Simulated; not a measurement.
Computed with DFT PBE, scalar-relativistic, plane waves, PAW. All cells share a 420 eV cutoff and Γ-centred k meshes spaced at most about 0.3 Å⁻¹ (about 0.25 or finer for metals, 2π included). No spin polarisation.

Each guess is relaxed in cell and atoms at zero pressure, on a coarse mesh first where it starts far from rest and then on a converged one. The steps can't lower the symmetry of the start, but it can rise. Energies are static (0 K, no zero-point motion).

Two unrelaxed guesses for ZrNb3N:

A.

```
Zr Nb N
1.0
     2.73200   -3.80955    0.00000
     2.73200    3.80955    0.00000
     0.00000    0.00000    3.55386
Zr Nb N
1 3 1
Direct
  0.00000 0.00000 0.00000
  0.00000 0.50000 0.00000
  0.50000 0.00000 0.00000
  0.50000 0.50000 0.50000
  0.00000 0.00000 0.50000
```

B.

```
Zr Nb N
1.0
     3.83064    0.00000    0.00000
     0.00000    3.83064    0.00000
     0.00000    0.00000    4.57885
Zr Nb N
1 3 1
Direct
  0.50000 0.50000 0.36288
  0.00000 0.50000 0.68937
  0.00000 0.00000 0.18866
  0.50000 0.00000 0.68937
  0.00000 0.00000 0.80600
```

**Question.** Which guess leads to the lower structure, and by how much?

**Answer.** B ends lower, by 1.27 eV/atom. A: Cmmm at 14.8 Å³/atom → Cmmm at 20.0 Å³/atom; B: P4mm at 13.4 Å³/atom → Pm-3m (antiperovskite type) at 16.5 Å³/atom. Counting Nb or Zr atoms around N (for each partner element, those within 1.25 times its shortest distance or 1.15 times the sum of covalent radii, where it is the nearest in units of that sum or under 1.3; a plus sign parts groups by distance over the sum of covalent radii), the end of A has N 2+2 and the end of B has N 6. End of A. Conventional cell: a = 4.746 Å, b = 10.348 Å, c = 4.068 Å. Around Zr lie 2 N at 2.03 Å, 4 Nb at 2.85 Å and 4 Nb at 3.13 Å; Nb on a site of symmetry 2/m is surrounded by 2 Nb at 2.37 Å, 2 Zr at 2.85 Å, 4 N at 3.50 Å and 4 Nb at 3.50 Å; N is surrounded by 2 Zr at 2.03 Å and 2 Nb at 2.37 Å; 1 more site not described. End of B. Conventional cell: a = 4.349 Å. Zr is surrounded by 12 Nb at 3.08 Å; Nb is surrounded by 2 N at 2.17 Å, 4 Zr at 3.08 Å and 8 Nb at 3.08 Å; N is surrounded by 6 Nb at 2.17 Å.

Ends held by symmetry can be saddle points.
